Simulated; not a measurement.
# GdCl3 (ReO3 type): a single-point run

Wanted: a converged single-point run for GdCl3 (ReO3 type), and a check of what comes out. The structure is shown as the input types it.

Program: an electronic-structure code. Level of theory: DFT PBEsol, scalar-relativistic, plane waves, PAW. These are calculated values, not measurements.

## Step 1: The system as given

Symmetry: Pm-3m, No. 221, cubic system. The conventional cell has a = 5.283 Å, b = 5.283 Å, c = 5.283 Å, α = 90.00°, β = 90.00°, γ = 90.00°. Gd (site symmetry m-3m) has 6 Cl at 2.64 Å as nearest neighbours. Around Cl (site symmetry 4/mmm) lie 2 Gd at 2.64 Å.

Coordinates:

```cif
data_structure
_symmetry_space_group_name_H-M 'Pm-3m'
_symmetry_Int_Tables_number 221
_cell_length_a 5.2825
_cell_length_b 5.2825
_cell_length_c 5.2825
_cell_angle_alpha 90.000
_cell_angle_beta 90.000
_cell_angle_gamma 90.000
_cell_volume 147.41
loop_
_atom_site_label
_atom_site_type_symbol
_atom_site_symmetry_multiplicity
_atom_site_Wyckoff_symbol
_atom_site_fract_x
_atom_site_fract_y
_atom_site_fract_z
_atom_site_occupancy
Gd1 Gd 1 a 0.00000 0.00000 0.00000 1
Cl1 Cl 3 d 0.50000 0.00000 0.00000 1
```

## Step 2: The run

File input.yaml:

```yaml
crystal:
  lattice:
    - [5.2825175007, 0.0, 0.0]
    - [0.0, 5.2825175007, 0.0]
    - [0.0, 0.0, 5.2825175007]
  atoms:
    - { symbol: Gd, position: [0.0, 0.0, 0.0], spin: 7.0 }
    - { symbol: Cl, position: [0.5, 0.0, 0.0] }
    - { symbol: Cl, position: [0.0, 0.0, 0.5] }
    - { symbol: Cl, position: [0.0, 0.5, 0.0] }
basis:
  ecutwfc: 420
  ecutrho_ratio: 4
kpoints:
  mp_grid: { grid: [6, 6, 6] }
hamiltonian:
  xc: pbesol
scf:
  occupations: { method: gaussian, width: 0.05 }
  mixing: { algorithm: anderson, beta: 0.001, ndim: 1 }
  max_iter: 80
output:
  forces: true
  stress: true
magnetization:
  spin_polarized: true
```

The run is started by

```sh
$ dft run input.yaml --threads 4 --pin off --max-ram 4096MiB --backend cpu --events-out ev --progress --plain --runs-dir out
```

What happens when this is run?

The run converged and reported no error, with warnings (stability check not made). Convergence says nothing about whether the input makes sense.

Look at the input: scf.mixing.algorithm is anderson; scf.mixing.beta is 0.001; scf.mixing.ndim is 1. The risk: mixing too weak. The residual crept for many cycles and then fell at once, which so weak a step can't do by itself: the program changed its mixing. Several mixing settings were changed at once, so this run can't tell how much each is to blame.

The test: delete scf.mixing.algorithm, scf.mixing.beta and scf.mixing.ndim (the default then holds).

Of two timed runs behind this (inputs of 4 atoms), the shorter took 8.4 s of wall time and the longer 37 s, on 4 threads (processor not recorded). For example: PBEsol single point, 8.4 s. The program was a development build.
